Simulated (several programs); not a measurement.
# Many methods on one cell: Li₂Se (antifluorite)

Antifluorite Li₂Se, relaxed with r2SCAN in the unnamed code, was computed with several methods. The symmetry is Fm-3m (No. 225, cubic); a = 5.987 Å in the conventional setting, 17.88 Å³ an atom. Se has 8 Li at 2.59 Å; Li has 4 Se at 2.59 Å. Spin-unpolarised throughout; all numbers are computed.

```
Se Li
1.0
     0.00000    2.99352    2.99352
     2.99352    0.00000    2.99352
     2.99352    2.99352    0.00000
Se Li
1 2
Direct
  0.00000 0.00000 0.00000
  0.25000 0.25000 0.25000
  0.75000 0.75000 0.75000
```

Gaps and times are for a single point on this cell; volume and bulk modulus come from each method's own relaxation or energy curve at fixed shape. Times are rough, from shared hosts (Arm Neoverse N1; Arm Neoverse V2; NVIDIA H100 80GB HBM3). A dagger marks a closed or tiny gap in a crystal that DFT finds insulating: a failure of the method or a wrong SCF state. A star marks a curve whose lowest point is an end point. PM6 (MOPAC), PM7 (MOPAC), GFN1-xTB (tblite), GFN2-xTB (tblite) treat a cluster of cells at its zone centre, which samples few k points: where these miss a band edge, the gap comes out too large for that reason alone. Gaps from k meshes are read at a limited set of points (mesh, symmetry points, PBE's band edges), so each method's own least gap may be somewhat smaller. xTB and the PM methods were fitted mostly to molecules, and can miss a solid's gap by electronvolts. Minimal bases can be far off for gaps. PBE/DZVP lies far from plane-wave PBE here, an effect of basis or sampling. Times of the plane-wave ladder aren't listed, since it ran on unlike processors and cards. GLLB-SC's gap includes the derivative discontinuity. G0W0 is at finite bands, cutoff and mesh. d marks a direct gap, i an indirect one (no mark: not told apart), a dash a value that wasn't computed or didn't pass its checks.

```json
{"method": "light PBE (260 eV and a coarse mesh)", "kind": "light plane-wave", "gap (eV)": "2.98 i", "own volume (Å³/atom)": "–", "bulk modulus (GPa)": "–", "atoms computed": "3", "processor time": "0.66 s"}
{"method": "PBE", "kind": "semilocal", "gap (eV)": "2.97 i", "own volume (Å³/atom)": "18.06", "bulk modulus (GPa)": "34", "atoms computed": "3", "processor time": "–"}
{"method": "PM6 (MOPAC)", "kind": "semi-empirical", "gap (eV)": "4.27", "own volume (Å³/atom)": "–", "bulk modulus (GPa)": "–", "atoms computed": "cluster", "processor time": "–"}
{"method": "PBE/single zeta (GPAW)", "kind": "small basis", "gap (eV)": "2.81 d", "own volume (Å³/atom)": "–", "bulk modulus (GPa)": "–", "atoms computed": "3", "processor time": "–"}
{"method": "PM7 (MOPAC)", "kind": "semi-empirical", "gap (eV)": "2.18", "own volume (Å³/atom)": "–", "bulk modulus (GPa)": "–", "atoms computed": "cluster", "processor time": "–"}
{"method": "r2SCAN", "kind": "semilocal", "gap (eV)": "3.48 i", "own volume (Å³/atom)": "17.88", "bulk modulus (GPa)": "35", "atoms computed": "3", "processor time": "–"}
{"method": "GFN1-xTB (tblite)", "kind": "tight binding", "gap (eV)": "0.03†", "own volume (Å³/atom)": "18.24", "bulk modulus (GPa)": "36", "atoms computed": "cluster", "processor time": "–"}
{"method": "GLLB-SC (GPAW)", "kind": "model potential", "gap (eV)": "5.30", "own volume (Å³/atom)": "–", "bulk modulus (GPa)": "–", "atoms computed": "3", "processor time": "–"}
{"method": "GFN2-xTB (tblite)", "kind": "tight binding", "gap (eV)": "2.88", "own volume (Å³/atom)": "–", "bulk modulus (GPa)": "–", "atoms computed": "cluster", "processor time": "–"}
{"method": "PBE/SZV (CP2K)", "kind": "small basis", "gap (eV)": "2.78 d", "own volume (Å³/atom)": "19.87*", "bulk modulus (GPa)": "31*", "atoms computed": "3", "processor time": "–"}
{"method": "G0W0@r2SCAN (180 eV screening cutoff)", "kind": "many-body", "gap (eV)": "4.76", "own volume (Å³/atom)": "–", "bulk modulus (GPa)": "–", "atoms computed": "3", "processor time": "–"}
{"method": "G0W0@PBE (260 eV screening cutoff)", "kind": "many-body", "gap (eV)": "4.56", "own volume (Å³/atom)": "–", "bulk modulus (GPa)": "–", "atoms computed": "3", "processor time": "–"}
{"method": "PBE+SOC", "kind": "semilocal", "gap (eV)": "2.85 i", "own volume (Å³/atom)": "–", "bulk modulus (GPa)": "–", "atoms computed": "3", "processor time": "–"}
{"method": "G0W0@HSE06 (180 eV screening cutoff)", "kind": "many-body", "gap (eV)": "4.91", "own volume (Å³/atom)": "–", "bulk modulus (GPa)": "–", "atoms computed": "3", "processor time": "–"}
{"method": "PBE/DZVP (CP2K)", "kind": "small basis", "gap (eV)": "3.41 d", "own volume (Å³/atom)": "18.28", "bulk modulus (GPa)": "34", "atoms computed": "3", "processor time": "–"}
{"method": "G0W0@PBE0 (180 eV screening cutoff)", "kind": "many-body", "gap (eV)": "5.11", "own volume (Å³/atom)": "–", "bulk modulus (GPa)": "–", "atoms computed": "3", "processor time": "–"}
{"method": "PBE0", "kind": "hybrid", "gap (eV)": "4.48 i", "own volume (Å³/atom)": "–", "bulk modulus (GPa)": "–", "atoms computed": "3", "processor time": "–"}
{"method": "HSE06", "kind": "hybrid", "gap (eV)": "3.82 i", "own volume (Å³/atom)": "–", "bulk modulus (GPa)": "–", "atoms computed": "3", "processor time": "–"}
```

Against HSE06 (3.82 eV) and with closed or daggered gaps left aside, the nearest gap at the points sampled is that of r2SCAN (-0.34 eV) and the farthest that of PM7 (MOPAC) (-1.64 eV). HSE06 is only a yardstick of convenience, and nearness to it can be luck.

Volumes against r2SCAN's: PBE +1.0 %, GFN1-xTB (tblite) +2.0 %, PBE/DZVP (CP2K) +2.2 %.

Only the rows marked +SOC include spin-orbit coupling.
